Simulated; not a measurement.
All numbers below come from DFT PBE, scalar-relativistic, plane waves, PAW. Settings: cutoff 420 eV, Γ-centred meshes spaced at most about 0.3 Å⁻¹, and about 0.25 Å⁻¹ or finer for metals (2π included), Gaussian smearing. Spin is collinear in cells that carry moments; the others ran without spin or lost their moments.

These are static total energies at zero pressure.

Task: Order these relaxed structures of Hf₃B₂Ru by energy, lowest first, with the energy over the lowest of them.
1.
(no moments)
Space group R-3c:H (No. 167). a = 6.547 Å, b = 6.547 Å, c = 15.462 Å, α = 90.00°, β = 90.00°, γ = 120.00°
| atom | site | symmetry | x | y | z |
| --- | --- | --- | --- | --- | --- |
| Hf | 18e | .2 | 0.7080 | 0.0000 | 0.2500 |
| B | 12c | 3. | 0.3333 | 0.6667 | 0.8126 |
| Ru | 6b | -3. | 0.0000 | 0.0000 | 0.0000 |

2.
(parallel moments up to 1.4 μB)
Space group P6/mmm (No. 191). a = 6.100 Å, b = 6.100 Å, c = 3.143 Å, α = 90.00°, β = 90.00°, γ = 120.00°
```json
{"atom": "Hf", "site": "3g", "symmetry": "mmm", "x": "0.0000", "y": "0.5000", "z": "0.5000"}
{"atom": "B", "site": "2c", "symmetry": "-6m2", "x": "0.6667", "y": "0.3333", "z": "0.0000"}
{"atom": "Ru", "site": "1a", "symmetry": "6/mmm", "x": "0.0000", "y": "0.0000", "z": "0.0000"}
```

3.
(no moments)
Space group Cmmm (No. 65). a = 5.311 Å, b = 8.812 Å, c = 4.241 Å, α = 90.00°, β = 90.00°, γ = 90.00°
```csv
atom,site,symmetry,x,y,z
Hf,4i,m2m,0.5000,0.2826,0.0000
Hf,2d,mmm,0.0000,0.0000,0.5000
B,4f,..2/m,0.2500,0.2500,0.5000
Ru,2b,mmm,0.5000,0.0000,0.0000
```

Result: 1 (0 meV/atom), 2 (579 meV/atom), 3 (850 meV/atom). Counting B atoms around Hf and Ru (those within 1.25 times the shortest such distance or 1.15 times the sum of covalent radii, 1.27 where that leaves under three; the shortest distance is added where it exceeds 1.18 times the sum of covalent radii): cell 1 has Hf 4, Ru 2; cell 2 has Hf 4, Ru 6 from 3.5 Å; cell 3 has Hf 4, Ru 8 from 3.3 Å. All come from invented guesses.

Spin–orbit coupling, which can matter for Hf, is left out. The magnetic state reached may not be the lowest. Cells relaxed within their symmetry can be saddle points. Some candidate types were left out of the draw beforehand, so a known form may be missing.
